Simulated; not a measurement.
Method: DFT PBE, scalar-relativistic, plane waves, PAW. All cells share a 420 eV cutoff and Γ-centred k meshes spaced at most about 0.3 Å⁻¹ (about 0.25 or finer for metals, 2π included). No spin polarisation.

These are static total energies at zero pressure.

Question: Order these relaxed structures of Hf4ScN by energy, lowest first, with the energy over the lowest of them.
A.

```
CELL_PARAMETERS angstrom
0.00000 4.46053 4.46053
4.46053 0.00000 4.46053
4.46053 4.46053 0.00000
ATOMIC_POSITIONS crystal
Hf 0.10046 0.63318 0.63318
Hf 0.63318 0.10046 0.63318
Hf 0.63318 0.63318 0.10046
Hf 0.63318 0.63318 0.63318
Sc 0.00000 0.00000 0.00000
N 0.50000 0.50000 0.50000
```

B.

```
CELL_PARAMETERS angstrom
-3.49844 3.49844 2.31929
3.49844 -3.49844 2.31929
3.49844 3.49844 -2.31929
ATOMIC_POSITIONS crystal
Hf 0.40077 0.90077 0.80155
Hf 0.90077 0.09923 0.50000
Hf 0.59923 0.40077 0.50000
Hf 0.09923 0.59923 0.19845
Sc 0.00000 0.00000 0.00000
N 0.50000 0.50000 0.00000
```

C.

```
CELL_PARAMETERS angstrom
3.99339 0.00000 0.00000
0.00000 3.99339 0.00000
0.00000 0.00000 7.51098
ATOMIC_POSITIONS crystal
Hf 0.00000 0.50000 0.19941
Hf 0.50000 0.00000 0.80059
Hf 0.00000 0.50000 0.80059
Hf 0.50000 0.00000 0.19941
Sc 0.50000 0.50000 0.50000
N 0.00000 0.00000 0.50000
```

Answer: B (0 meV/atom), A (317 meV/atom), C (675 meV/atom). Forms: B I422; A F-43m; C P4/mmm. Counting Hf or Sc atoms around N (for each partner element, those within 1.25 times its shortest distance or 1.15 times the sum of covalent radii, where it is the nearest in units of that sum or under 1.3; a plus sign parts groups by distance over the sum of covalent radii): B has N 2+8; A has N 4; C has N 12. All come from invented guesses. Even the lowest of the cells shown lies +0.16 eV/atom against the elements.

Spin–orbit coupling, which can matter for Hf, is left out. Cells relaxed within their symmetry can be saddle points. Some types were kept out of the candidates beforehand, so the set may lack a known form.
